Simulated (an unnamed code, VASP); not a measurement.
**Two plane-wave programs on CuN**

```
CELL_PARAMETERS angstrom
3.13475 0.00000 0.00000
-1.56738 2.71477 0.00000
0.00000 0.00000 4.36908
ATOMIC_POSITIONS crystal
Cu 0.00000 0.00000 0.00000
Cu 0.00000 0.00000 0.50000
N 0.33333 0.66667 0.25000
N 0.66667 0.33333 0.75000
```

The cell comes from a database or a generator and needn't be the stable form of this composition.

Alike in both runs: task single point; functional PBEsol; k mesh 7 × 7 × 4; occupations gaussian, width 0.05 eV; collinear spin, ferromagnetic start; Hubbard terms Cu d U = 5 eV.

```csv
,VASP,unnamed code
version,VASP 6.6.1,unnamed code
potentials or method,"VASP PAW PBE potentials, release 64 (Cu, N)",unnamed-code PAW
plane-wave cutoff (eV),520,420
valence electrons in the cell,32,48
```

The unnamed code gave:

```
gap on the k mesh at the Fermi level (eV)       : none
pressure (GPa)                                  : 0.9
largest component of the traceless stress (GPa) : 31.12
net moment per atom (μB)                        : 0.00
```

Task: What did VASP give for the same quantities?

Result: gap on the k mesh at the Fermi level (eV): none; pressure (GPa): -8.1; largest component of the traceless stress (GPa): 30.60; net moment per atom (μB): 0.00.

The programs project onto different local orbitals, so the same U acts differently. A gap of «none» marks a metal or a gap that the smearing closes. The two sets of potentials don't hold the same shells in valence.

Caveats: the PAW data sets were made with another functional, which shifts forces and pressure a little (VASP); the magnetic or orbital state may not be the lowest (unnamed code); the pressure holds a Pulay correction of +0.6 GPa for the finite cutoff (unnamed code); the PAW data sets come from PBE, with cores solved anew for the run's functional, which leaves a small shift of forces and pressure (unnamed code); the starting moments weren't kept (unnamed code). The state reached can hang on the start; a lower one may exist.

Run times:

|  | VASP | unnamed code |
| --- | --- | --- |
| wall time | not given | 3.7 s |
| run on | 1 core | 2 threads |
| processor | Intel Xeon Platinum 8488C (Sapphire Rapids) | Intel Xeon at 2.7 GHz |
| launch command | `mpirun -np 1 vasp_std > vasp.out` | `dft run input.yaml --threads 2 --pin off --max-ram 5632MiB --backend cpu --events-out ev --progress --plain --runs-dir out` |

Each time is that of a single run on a shared host, so it is rough. A time includes anything else that the run computed. The unnamed code was a development build. These times show the scale of the cost.
